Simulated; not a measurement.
# Cu: pressure and energy change per atom against volume scale

All results are calculated. Plane-wave DFT, scalar-relativistic PAW made under PBE with cores redone for the functional, no dispersion; the given relaxed cell is scaled uniformly, energy at zero smearing counts from the unscaled cell, pressure at the given Fermi-Dirac smearing is positive in compression.

The cell before it is scaled or strained (space group P6_3/mmc, No. 194):
```
Cu
1.0
      2.5972     0.0000     0.0000
     -1.2986     2.2492     0.0000
      0.0000     0.0000     4.2518
Cu
2
Direct
  0.33333 0.66667 0.25000
  0.66667 0.33333 0.75000
```

Settings of every row: spin polarised no; functional RPBE; wave cutoff 420 eV; smearing width 0.1 eV; k mesh 16x16x8.

Atom starting moment: 0 on all atoms.

Limits: the cell comes from a prototype or a list of computed structures and needn't be the stable phase.

| row | volume scale | V (Å³/atom) | pressure (GPa) | energy change per atom (meV) |
| --- | --- | --- | --- | --- |
| 1 | 0.88 | 10.928 | 21.57 | 87.96 |
| 2 | 0.92 | 11.425 | 12.56 | 35.73 |
| 3 | 0.96 | 11.922 | ? | ? |
| 4 | 1.04 | 12.915 | -4.35 | 7.01 |
| 5 | 1.08 | 13.412 | -7.75 | 25.93 |
| 6 | 1.12 | 13.909 | -10.39 | 54.18 |

Question: what pressure and energy change per atom should row 3 give?

Worked fit of pressure. Take u = (V_r/V)^(2/3) − 1 with V_r = 12.915 Å³ an atom, which is twice the finite (Eulerian) strain; such expansions in the strain, on which the Birch-Murnaghan equation of state is built, carry the rest volume and the bulk modulus. The shown rows have u = 0.11781, 0.08516, 0, -0.02486, -0.04823. Least squares give pressure = −4.415 + 150.82 × u + 586.71 × u² GPa; a straight line predicts inner rows, each left out in turn, worse (root mean square 1.7 against 0.17 GPa). The rows lie off it by 0.07, -0.12, 0.07, 0.05, -0.07 (root mean square 0.079 GPa). The withheld row has u = 0.05478, so the fit gives −4.415 + 150.82 × (0.05478) + 586.71 × (0.05478)² = 5.61 GPa.

The calculation gave 5.51 GPa. The fit lies 0.10 GPa (1.8 % of the value, 0.31 % of the column's range) above it; its largest miss of a shown row is 0.12 GPa.

Worked fit of energy change per atom. Take u = (V_r/V)^(2/3) − 1 with V_r = 12.915 Å³ an atom, which is twice the finite (Eulerian) strain; such expansions in the strain, on which the Birch-Murnaghan equation of state is built, carry the rest volume and the bulk modulus. The shown rows have u = 0.11781, 0.08516, 0, -0.02486, -0.04823. Least squares give energy change per atom = 6.516 − 509.951 × u + 10153.93 × u² meV; a straight line predicts inner rows, each left out in turn, worse (root mean square 29 against 1.4 meV). The rows lie off it by 0.59, -1.00, 0.49, 0.46, -0.55 (root mean square 0.65 meV). The withheld row has u = 0.05478, so the fit gives 6.516 − 509.951 × (0.05478) + 10153.93 × (0.05478)² = 9.05 meV.

The calculation gave 8.19 meV. The fit lies 0.86 meV (11 % of the value, 1.1 % of the column's range) above it; its largest miss of a shown row is 1.00 meV.

Run times: 7 timed runs behind this (RPBE equation of state; inputs of 2 atoms) needed 1.9 to 3.2 s of wall time each (median 2.7 s), on 2 threads of Arm Neoverse V1. The hosts were shared, so the times are rough. The program was a development build.
